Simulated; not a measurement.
7 guesses for TeS2F2 and where they end

Computed with DFT PBE, scalar-relativistic, plane waves, PAW. Settings: cutoff 420 eV, Γ-centred meshes spaced at most about 0.3 Å⁻¹, and about 0.25 Å⁻¹ or finer for metals (2π included), Gaussian smearing. No spin polarisation in the final relaxations.

Each guess was relaxed in cell and atoms at zero pressure, within the symmetry of its start. All energies are static (0 K, no zero-point motion). Coordination counts F atoms around S and Te (those within 1.25 times the shortest such distance or 1.15 times the sum of covalent radii; the shortest distance is added where it is long for a bond).

```csv
guess,made from,start group,V start (Å³/atom),end group,V end (Å³/atom),coordination at the end,gap on mesh (eV),E over the lowest end (meV/atom)
1,random cell,P6/mmm,22.5,P6/mmm,17.7,"Te 12 from 3.5 Å, S 2 from 2.0 Å",0,186
2,CaMg2As2 type,P-3m1,23.1,?,?,?,?,?
3,BaAs2Pd2 type,P4/mmm,20.3,P4/mmm,16.1,"Te 8 from 3.3 Å, S 4 from 2.5 Å",0,336
4,random cell,P6mm,25.8,P6/mmm,25.7,"Te 6 from 2.4 Å, S 6 from 3.3 Å",0.35,0
5,random cell,P4/mmm,25.1,P4/mmm,17.4,"Te 2 from 3.1 Å, S 1",0,329
6,SmP2Pd2 type,I4/mmm,18.1,I4/mmm,18.2,"Te 2, S 4 from 2.7 Å",0,377
7,YNi2Ge2 type,I4/mmm,20.2,I4/mmm,16.4,"Te 8 from 3.3 Å, S 4 from 2.5 Å",0,322
```

Guess 2 as it starts:

```cif
data_structure
_symmetry_space_group_name_H-M 'P-3m1'
_symmetry_Int_Tables_number 164
_cell_length_a 4.3281
_cell_length_b 4.3281
_cell_length_c 7.1104
_cell_angle_alpha 90.000
_cell_angle_beta 90.000
_cell_angle_gamma 120.000
_cell_volume 115.35
loop_
_atom_site_label
_atom_site_type_symbol
_atom_site_symmetry_multiplicity
_atom_site_Wyckoff_symbol
_atom_site_fract_x
_atom_site_fract_y
_atom_site_fract_z
_atom_site_occupancy
Te1 Te 1 a 0.00000 0.00000 0.00000 1
S1 S 2 d 0.33333 0.66667 0.25070 1
F1 F 2 d 0.33333 0.66667 0.63420 1
```

Task: Predict the end of this guess and its energy over the lowest end.

Result: It ends in space group P-3m1 (No. 164), with a = 3.934 Å, c = 7.212 Å, 19.3 Å³/atom and no gap. It lies 30 meV/atom over the lowest end, above guess 4 and below guess 1. The shortest distance is 2.35 Å (S–F) in this end and 2.20 Å (Te–S) in the lowest (guess 4).

Space group P-3m1 (No. 164). a = 3.934 Å, b = 3.934 Å, c = 7.212 Å, α = 90.00°, β = 90.00°, γ = 120.00°
| atom | site | symmetry | x | y | z |
| --- | --- | --- | --- | --- | --- |
| Te | 1a | -3m. | 0.0000 | 0.0000 | 0.0000 |
| S | 2d | 3m. | 0.3333 | 0.6667 | 0.1929 |
| F | 2d | 3m. | 0.3333 | 0.6667 | 0.7218 |

The zero of energy is the elements' standard structures at the same level (F₂ as a molecule); no fitted shifts are applied.

Task: Is the lowest end bound against the elements?

Result: Yes: its formation energy is −0.334 eV/atom. Whether it is stable depends on the other phases of the system, which aren't compared here.

For metals, differences of a few meV/atom aren't resolved. No dispersion correction is applied, so the spacing and binding between layers, chains or molecules are poorly described (P6/mmm at 25.7 Å³/atom, P-3m1, I4/mmm at 16.4 Å³/atom, P4/mmm at 16.1 Å³/atom, I4/mmm at 18.2 Å³/atom), and this can change margins and order among such cells. These runs have no spin–orbit coupling, which can matter for Te. Kohn–Sham gaps at this level usually fall short of measured ones. The missing spin–orbit coupling can work the other way here. A magnetic state wasn't ruled out in cells without spin, among them I4/mmm at 18.2 Å³/atom. The reference forms of S and Te are held partly by dispersion forces, which this level lacks. Cells relaxed within their symmetry can be saddle points. A lower structure may well exist outside this small set. Some types were kept out of the candidates beforehand, so the set may lack a known form.

Time and hardware: 7 of the runs behind this (PBE cell relaxation; inputs of 5 atoms) needed 31 s to 5 min of wall time each (median 62 s), on one thread of Arm Neoverse V2. Launch command: `dft run input.yaml --threads 1 --pin off --max-ram 2560MiB --backend cpu --events-out ev --progress --plain --runs-dir out`. The hosts were shared, and the program was a development build.
